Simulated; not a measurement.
# TlBiSe2: the cell at several levels of theory

An exercise on one series of results from a longer session: the logs are not shown, and one member is left open.

Code: an electronic-structure code. PAW datasets, plane waves, zero pressure. Spin-unpolarised throughout. Whether this structure exists isn't addressed.

### The system as given

This is the cell as the run starts from it, not yet at rest; its lengths are not the crystal's.

It is trigonal, R-3m (No. 166); a = 3.933 Å, c = 38.538 Å in the conventional setting, 21.51 Å³ an atom. Tl has 6 Se at 2.78 Å; Bi has 6 Se at 2.78 Å; Se has 6 Tl at 2.78 Å; Se has 3 Tl at 2.78 Å and 3 Bi at 2.78 Å; Se has 6 Bi at 2.78 Å.

Coordinates:

```
CELL_PARAMETERS angstrom
1.96664 1.13544 12.84605
-1.96664 1.13544 12.84605
0.00000 -2.27088 12.84605
ATOMIC_POSITIONS crystal
Tl 0.87500 0.87500 0.87500
Tl 0.12500 0.12500 0.12500
Bi 0.37500 0.37500 0.37500
Bi 0.62500 0.62500 0.62500
Se 0.50000 0.50000 0.50000
Se 0.75000 0.75000 0.75000
Se 0.00000 0.00000 0.00000
Se 0.25000 0.25000 0.25000
```

Set-up of the first run:

Input file input.yaml:

```yaml
crystal:
  lattice:
    - [1.9666414423, 1.1354409661, 12.8460481083]
    - [-1.9666414423, 1.1354409661, 12.8460481083]
    - [0.0, -2.2708819322, 12.8460481083]
  atoms:
    - { symbol: Tl, position: [0.875, 0.875, 0.875] }
    - { symbol: Tl, position: [0.125, 0.125, 0.125] }
    - { symbol: Bi, position: [0.375, 0.375, 0.375] }
    - { symbol: Bi, position: [0.625, 0.625, 0.625] }
    - { symbol: Se, position: [0.5, 0.5, 0.5] }
    - { symbol: Se, position: [0.75, 0.75, 0.75] }
    - { symbol: Se, position: [1.0, 0.0, 0.0] }
    - { symbol: Se, position: [0.25, 0.25, 0.25] }
kpoints:
  mp_grid: { grid: [8, 8, 8] }
hamiltonian:
  xc: pbe
scf:
  occupations: { method: fermi_dirac, width: 0.02 }
relax:
  f_tol: 0.005
  cell: {}
output:
  write_density: true
  write_potential: true
  elf: true
  volumetric_format: npy
```

Command:

```bash
dft run input.yaml --threads 4 --pin off --max-ram 7372MiB --backend cpu --events-out ev --progress --plain --runs-dir out
```

Steps of the session up to this table: Relaxing with PBE; r2SCAN: cell and atoms; Relaxing with PBEsol; Relaxation with LDA.

One of the session's tables, all rows but one given; the rest of the session is left out.

It belongs to the step «The cells side by side». 

```
 level  a (Å)   c (Å)  volume (Å³/atom)
   PBE  4.311  47.017            31.526
r2SCAN  4.258  46.971            30.730
PBEsol  4.244  44.111            28.672
   LDA      ?       ?                 ?
```

**Question.** Estimate the row for LDA.

**Answer.** a (Å): 4.213; c (Å): 43.025; volume (Å³/atom): 27.558. In the column «a (Å)» it is the lowest.

In words: The first relaxation changed the volume by +46.5 % from the start. The volume runs from LDA (least) to PBE (most), a spread of 14.4 %, or 4.6 % in length if all axes shared it alike. The meshes differ: PBE 8×8×8, r2SCAN 6×6×6, PBEsol 6×6×6, LDA 6×6×6.

Wall time of the runs with 8 atoms in the input: LDA relaxation, 50 s; PBEsol relaxation, 58 s; r2SCAN relaxation, 84 s; PBE relaxation, 3.9 min. They ran on 4 threads of Arm Neoverse V2. The times give a sense of scale, and aren't a controlled comparison. The hosts were shared, so the times are rough. The program was a development build.
